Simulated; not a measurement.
# Y2Lu4O9 (B-type sites, Cm): the band gap by level of theory

All numbers come from a PAW code. These are computed values for a non-magnetic cell that may be hypothetical; none is a measurement.

Structure: Y2Lu4O9 on the sites of the B-type structure (relaxed group Cm), at its r2SCAN minimum. Y is surrounded by 7 O at 2.22–2.49 Å; Lu is surrounded by 7 O at 2.20–2.57 Å; Y is surrounded by 6 O at 2.19–2.43 Å; Lu is surrounded by 7 O at 2.19–2.71 Å; Lu is surrounded by 7 O at 2.19–2.69 Å; Lu is surrounded by 6 O at 2.14–2.41 Å; O is surrounded by 3 Lu at 2.20–2.37 Å and 2 Y at 2.43 Å; O is surrounded by 4 Lu at 2.14–2.21 Å (further sites aren't listed).

Space group Cm (No. 8). a = 13.810 Å, b = 3.422 Å, c = 8.470 Å, α = 90.00°, β = 100.17°, γ = 90.00°

| atom | site | symmetry | x | y | z |
| --- | --- | --- | --- | --- | --- |
| Y | 2a | m | 0.1352 | 0.5000 | 0.4858 |
| Lu | 2a | m | 0.3651 | 0.0000 | 0.5127 |
| Y | 2a | m | 0.0339 | 0.0000 | 0.8141 |
| Lu | 2a | m | 0.1939 | 0.5000 | 0.1381 |
| Lu | 2a | m | 0.3098 | 0.0000 | 0.8634 |
| Lu | 2a | m | 0.4683 | 0.5000 | 0.1842 |
| O | 2a | m | 0.1274 | 0.0000 | 0.2795 |
| O | 2a | m | 0.3271 | 0.5000 | 0.0316 |
| O | 2a | m | 0.2921 | 0.5000 | 0.3792 |
| O | 2a | m | 0.4667 | 0.0000 | 0.3382 |
| O | 2a | m | 0.0253 | 0.5000 | 0.6516 |
| O | 2a | m | 0.0011 | 0.5000 | 0.0008 |
| O | 2a | m | 0.1773 | 0.0000 | 0.9728 |
| O | 2a | m | 0.2058 | 0.0000 | 0.6297 |
| O | 2a | m | 0.3710 | 0.5000 | 0.7183 |

On this one geometry the levels give:
```json
{"level": "PBE", "k mesh": "8×8×4", "gap (eV)": "3.97", "kind": "indirect", "edges": "Γ → Y₂", "least direct gap (eV)": "4.13"}
{"level": "PBE+SOC", "k mesh": "8×8×4", "gap (eV)": "3.89", "kind": "indirect", "edges": "Γ → Y₂", "least direct gap (eV)": "4.05"}
{"level": "r2SCAN", "k mesh": "8×8×4", "gap (eV)": "4.46", "kind": "indirect", "edges": "Γ → Y₂", "least direct gap (eV)": "4.66"}
{"level": "HSE06", "k mesh": "4×4×2", "gap (eV)": "5.64", "kind": "indirect", "edges": "Γ → Y₂", "least direct gap (eV)": "5.81"}
{"level": "PBE0", "k mesh": "4×4×2", "gap (eV)": "6.39", "kind": "indirect", "edges": "Γ → Y₂", "least direct gap (eV)": "6.54"}
```
PBE: smearing of 0.02 eV; the others have fixed occupations.
Wave cutoffs: 420 eV, 500 eV (r2SCAN).

HSE06 gives an indirect gap of 5.64 eV, from Γ to Y₂; the least direct gap is 5.81 eV at Γ. Spin-orbit coupling changes the PBE gap by -0.08 eV, to 3.89 eV.

r2SCAN covers 29 % of the step from PBE to HSE06. Spin-orbit coupling moves the least or the direct gap by up to 0.08 eV, so it is at the margin where a tenth of an eV counts. All these functionals give a gap of the same kind, indirect.

r2SCAN (ground state on 6×6×4): The electronic dielectric tensor ε∞ is a tensor with principal values 4.00, 4.16, 4.17. Born charges, averaged over directions: Y +3.74 to +3.80, Lu +3.63 to +3.71, O -2.50 to -2.42 e. The program notes that the ground state's band table doesn't vouch for all the bands that the response reads.

Only the levels marked +SOC include spin-orbit coupling.

The meshes of the hybrids are coarse, so their gaps aren't converged to the digits shown.

Run times: 8 timed runs behind this (inputs of 15 atoms) took 18 s to 5.8 min of wall time each (median 86 s), on one NVIDIA H100 GPU, with 2 threads of AMD EPYC 7R13 (Zen 3). For example: PBE band structure, 18 s; r2SCAN single point, 22 s; r2SCAN relaxation, 69 s; PBE relaxation, 1.7 min; PBE0 single point, 2 min; HSE06 single point, 2.1 min. Each time covers all that its run computed. The hosts were shared, so the times are rough. The program was a development build.
